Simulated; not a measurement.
## S started on a Si site in diamond Si, 128 atoms, charge +3

All numbers come from an electronic-structure code (PAW, plane waves, no spin–orbit coupling) at the single k point (¼, ¼, ¼) without its symmetry partners. The atoms were relaxed with PBEsol in a fixed cell; other functionals are single points on those atoms unless said otherwise. The valence top and gap of the host come from its small cell on a dense mesh, with the band extrema sought between the mesh points, lined up by the mean potential, PBEsol gap 0.46 eV, r²SCAN gap 0.76 eV. The charge correction uses an assumed dielectric constant of 11.7.

Cell: a = 15.366 Å, b = 15.366 Å, c = 15.366 Å, α = 60.00°, β = 60.00°, γ = 60.00°.

Nearest atoms after relaxation, from the placed atom (for vacancies from the middle of the vacant sites): Si at 2.41 Å, Si at 2.43 Å, Si at 2.43 Å, Si at 2.43 Å.

Chemical potentials μ are those of reference phases of the elements at zero temperature by the same functional (the usual solids, diamond for C, grey Sn, and the molecules H2, N2, O2, F2, Cl2, Br2 and S8).

```csv
functional,E(defect) − E(host) − Σ nμ + q·E_VBM (eV),monopole (eV),alignment (eV),formation energy at E_F = VBM (eV),moment (μB),"wall time, shared host"
PBEsol,0.27,1.17,-0.13,1.31,0.0,28 s on NVIDIA GB300 (relaxation)
r²SCAN,0.21,1.17,-0.11,1.27,0.2,31 s on NVIDIA GB300
```

r²SCAN one-electron levels near the gap (the ten most localised at most), from the host's valence top, not corrected for the charge's images:

```
level (eV)  spin  filling  atoms sharing it  element of the atom with most weight
     -0.05  down     0.75             120.4                                spread
     -0.04  down     0.65             120.3                                spread
      0.43    up     0.00              21.6                                    Si
      0.43  down     0.00              21.6                                    Si
      0.97    up     0.00             102.5                                spread
      0.97  down     0.00             102.5                                spread
      0.97    up     0.00             102.9                                spread
      0.97  down     0.00             103.0                                spread
      1.05    up     0.00              77.0                                spread
      1.05  down     0.00              77.0                                spread
```

The charge may sit partly in a band of the host, at the cell's one k point and not at the band edge; then the formation energy is too high and the charge correction doesn't apply as it stands.

One k point and a cell of this size can leave errors of several tenths of an eV in such numbers.
